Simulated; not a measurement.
Level of theory: DFT PBE, scalar-relativistic, plane waves, PAW. All cells share a 420 eV cutoff and Γ-centred k meshes spaced about 0.3 Å⁻¹ or finer (0.25 for metals, 2π included). No spin polarisation.

Temperature and zero-point effects are left out.

Two forms of PtBr2 were relaxed alike.

A.

```cif
data_structure
_symmetry_space_group_name_H-M 'Cmcm'
_symmetry_Int_Tables_number 63
_cell_length_a 14.7298
_cell_length_b 3.6307
_cell_length_c 9.1016
_cell_angle_alpha 90.000
_cell_angle_beta 90.000
_cell_angle_gamma 90.000
_cell_volume 486.75
loop_
_atom_site_label
_atom_site_type_symbol
_atom_site_symmetry_multiplicity
_atom_site_Wyckoff_symbol
_atom_site_fract_x
_atom_site_fract_y
_atom_site_fract_z
_atom_site_occupancy
Pt1 Pt 4 c 0.00000 0.30108 0.25000 1
Br1 Br 8 g 0.61214 0.30105 0.25000 1
```

B.

```cif
data_structure
_symmetry_space_group_name_H-M 'C2/m'
_symmetry_Int_Tables_number 12
_cell_length_a 9.5699
_cell_length_b 3.6307
_cell_length_c 7.2980
_cell_angle_alpha 90.000
_cell_angle_beta 114.455
_cell_angle_gamma 90.000
_cell_volume 230.82
loop_
_atom_site_label
_atom_site_type_symbol
_atom_site_symmetry_multiplicity
_atom_site_Wyckoff_symbol
_atom_site_fract_x
_atom_site_fract_y
_atom_site_fract_z
_atom_site_occupancy
Pt1 Pt 2 a 0.00000 0.00000 0.00000 1
Br1 Br 4 i 0.06177 0.50000 0.24756 1
```

Task: Which form is favoured at zero pressure, and by what margin per atom?

Result: B is lower, by 4 meV/atom. A has space group Cmcm (No. 63), 40.6 Å³/atom and a gap of 0.85 eV on its mesh; B has space group C2/m (No. 12), 38.5 Å³/atom and a gap of 0.83 eV. In A, around Pt lie 4 Br at 2.45 Å; Br is surrounded by 2 Pt at 2.45 Å. In B, Pt is surrounded by 4 Br at 2.45 Å; around Br lie 2 Pt at 2.45 Å. Both come from trial cells of a structure search, whose lowest cell (P-1, 41.5 Å³/atom) lies 10 meV/atom below the lower of the two.

Weakly bound directions are ill-defined at this level, which has no dispersion term (Cmcm, C2/m), and this can change margins and order among such cells. These runs have no spin–orbit coupling, which can matter for Pt. Kohn–Sham gaps at this level usually fall short of measured ones. With atoms moved at random, B (by 10 meV/atom) fell into a lower structure and A came back. Some types were kept out of the candidates beforehand, so the set may lack a known form.

Wall time of the runs, where recorded: PBE cell relaxation (3 runs, 3 to 6 atoms), 25 s to 3.8 min each on one thread; PBE phonon run, 5.2 min on 3 threads. They ran on Intel Xeon at 2.7 GHz. Launch command of the longest: `dft run input.yaml --threads 3 --pin off --max-ram 7680MiB --backend cpu --events-out ev --progress --plain --runs-dir out`. This isn't a like-for-like benchmark. The hosts were shared, so the times are rough. The program was a development build.
